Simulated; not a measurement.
**In started on a Ge site in diamond Ge, 64 atoms, charge +1**

All numbers come from an electronic-structure code (PAW, plane waves, no spin–orbit coupling) at the single k point (¼, ¼, ¼) without its symmetry partners. The atoms were relaxed with PBEsol in a fixed cell; other functionals are single points on those atoms unless said otherwise. The valence top and gap of the host come from its small cell on a dense mesh, with the band extrema sought between the mesh points, lined up by the mean potential, PBEsol gap 0.00 eV, r²SCAN gap 0.35 eV. The charge correction uses an assumed dielectric constant of 16.0.

Cell: a = 11.351 Å, b = 11.351 Å, c = 11.351 Å, α = 90.00°, β = 90.00°, γ = 90.00°.

Nearest atoms after relaxation, from the placed atom (for vacancies from the middle of the vacant sites): Ge at 2.54 Å, Ge at 2.58 Å, Ge at 2.58 Å, Ge at 2.58 Å.

Chemical potentials μ are those of reference phases of the elements at zero temperature by the same functional (the usual solids, diamond for C, grey Sn, and the molecules H2, N2, O2, F2, Cl2, Br2 and S8).

| functional | E(defect) − E(host) − Σ nμ + q·E_VBM (eV) | monopole (eV) | alignment (eV) | formation energy at E_F = VBM (eV) | moment (μB) | wall time, shared host |
| --- | --- | --- | --- | --- | --- | --- |
| PBEsol | 0.99 | 0.11 | -0.02 | 1.08 | 1.8 | 5.1 s on NVIDIA GB200 (relaxation) |
| r²SCAN | 0.97 | 0.11 | -0.02 | 1.06 | 2.0 | 8.3 s on NVIDIA GB200 |

How does the monopole term follow by hand for this cubic cell?

q²·α·e²/(4πε₀)/(2εL) with the Madelung constant α = 2.837 and e²/4πε₀ = 14.40 eV·Å: 1 × 2.837 × 14.40 / (2 × 16.0 × 11.351) = 0.11 eV.

r²SCAN one-electron levels near the gap (the ten most localised at most), from the host's valence top, not corrected for the charge's images:

```
level (eV)  spin  filling  atoms sharing it  element of the atom with most weight
     -0.23    up     1.00              52.5                                spread
     -0.22    up     1.00              52.3                                spread
     -0.11  down     0.00              43.0                                spread
     -0.10  down     0.00              42.9                                spread
```

The charge may sit partly in a band of the host, at the cell's one k point and not at the band edge; then the formation energy is too high and the charge correction doesn't apply as it stands.

One k point and a cell of this size can leave errors of several tenths of an eV in such numbers.
